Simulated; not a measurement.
This is a single-point calculation with a plane-wave code on Ga2BiSb, ordered on the zincblende lattice (I-42d) with 8 atoms a cell; the level of theory is r2SCAN. The geometry is the r2SCAN minimum.

```yaml
crystal:
  lattice:
    - [-3.1215109977, 3.1215109977, 6.2372249295]
    - [3.1215109977, -3.1215109977, 6.2372249295]
    - [3.1215109977, 3.1215109977, -6.2372249295]
  atoms:
    - { symbol: Sb, position: [0.0, 0.0, 0.0] }
    - { symbol: Ga, position: [0.625, 0.6354035115, 0.5104035115] }
    - { symbol: Sb, position: [0.25, 0.75, 0.5] }
    - { symbol: Ga, position: [0.8854035115, 0.375, 0.0104035115] }
    - { symbol: Bi, position: [0.5, 0.5, 0.0] }
    - { symbol: Ga, position: [0.125, 0.1145964885, 0.4895964885] }
    - { symbol: Bi, position: [0.75, 0.25, 0.5] }
    - { symbol: Ga, position: [0.3645964885, 0.875, -0.0104035115] }
kpoints:
  mp_grid: { grid: [6, 6, 6] }
  band_path:
    path:
      - [0.0, 0.0, 0.0]
      - [0.0, 0.0, 0.5]
      - [0.25, 0.25, 0.25]
      - [0.0, 0.5, 0.0]
      - [0.5, 0.5, -0.5]
      - [0.3126162328, 0.6873837672, -0.3126162328]
      - [-0.3126162328, 0.3126162328, 0.3126162328]
      - [-0.1252324656, 0.1252324656, 0.5]
      - [0.5, 0.5, -0.1252324656]
    npoints: 1
hamiltonian:
  xc: r2scan
scf:
  occupations: { method: fermi_dirac, width: 0.02 }
  n_extra_bands: 6
output:
  forces: true
  stress: true
  eigenvalues: true
```

Some lines of the output have been replaced by numbered gaps.
```
Pseudopotential: Sb, paw, valence charge 15, recommended cutoff 500 eV (meta_gga)
Pseudopotential: Ga, paw, valence charge 13, recommended cutoff 500 eV (meta_gga)
Pseudopotential: Bi, paw, valence charge 15, recommended cutoff 500 eV (meta_gga)
Functional definition: r2SCAN
Crystal: 8 atoms, lattice volume = 243.098 Å³
Basis set: ecut = 500 eV, 6171 PW (Γ)
Bands: 62, of which v1, the nominal top of the filled ones, is band 56 counted from 1 (55 counted from 0)
Symmetry: 8 space group operations
Space group: I-42d (ITA 122)
k-points: 30 of 216 (time reversal used)
SCF 1 converged in 7 iterations: F = -52982.445345 eV  dr2 = 3.06e-8
Free energy (F): -52982.445345 eV
Internal energy: -52982.444995 eV  (E = F + TS)
E sigma→0 (E₀):  -52982.445170 eV
Entropy (-TS):   -0.000351 eV (-0.044 meV/atom)
[1]
--- Stress (GPa, compression-positive) ---
[2]
--- Band table (eV; the first three rows and the last of 30) ---
[3]
```

The rows of the band table are 0: (0, 0, 0) = Γ, 1: (0, 0, 1/6), 2: (0, 0, 1/3), 29: (-1/2, -1/2, -1/2) = M.

Question: What stood in the gaps? They hold the Fermi energy and the band table, the stress.

Answer:
```
[1]
Fermi energy:    7.499204 eV
[2]
       -0.013427       0.000000       0.000000
        0.000000      -0.013427       0.000000
        0.000000       0.000000      -0.013319
  P = ⅓ Tr σ = -0.0134 GPa (-0.134 kbar)
[3]
  k-point 0: bands = […, 4.3707, 4.8937, 4.8937, 6.8867, 7.4802, 7.4802, 7.4944, 8.5943, 8.7911, 10.3842, …]
  k-point 1: bands = […, 4.9248, 5.0607, 5.1198, 5.2152, 6.7874, 7.3504, 8.5734, 8.8287, 10.0300, 10.3803, …]
  k-point 2: bands = […, 4.9785, 5.4059, 5.5159, 5.9506, 6.0259, 6.9253, 8.9162, 8.9605, 9.3154, 9.3662, …]
  k-point 29: bands = […, 4.8884, 4.8884, 5.7933, 5.7933, 5.8398, 5.8398, 8.6026, 8.6026, 8.7233, 8.7233, …]
```
Only the leading digits can be foreseen; the rest is this run's record.

Run as `dft run input.yaml --threads 2 --pin off --max-ram 29491MiB --backend cpu --events-out ev --progress --plain --runs-dir out`. It took 38 s on 2 threads of AMD EPYC 7R13 Processor (Zen 3) (shared host); peak host memory 1.7 GiB.

The cell comes from a prototype generator: it can be a known phase or a hypothetical one. Spin polarisation is off.

Spin-orbit coupling is left out; in compounds of Pb, Bi, Tl or Hg it can lower a gap by up to about 1 eV, split its edges or invert the bands.
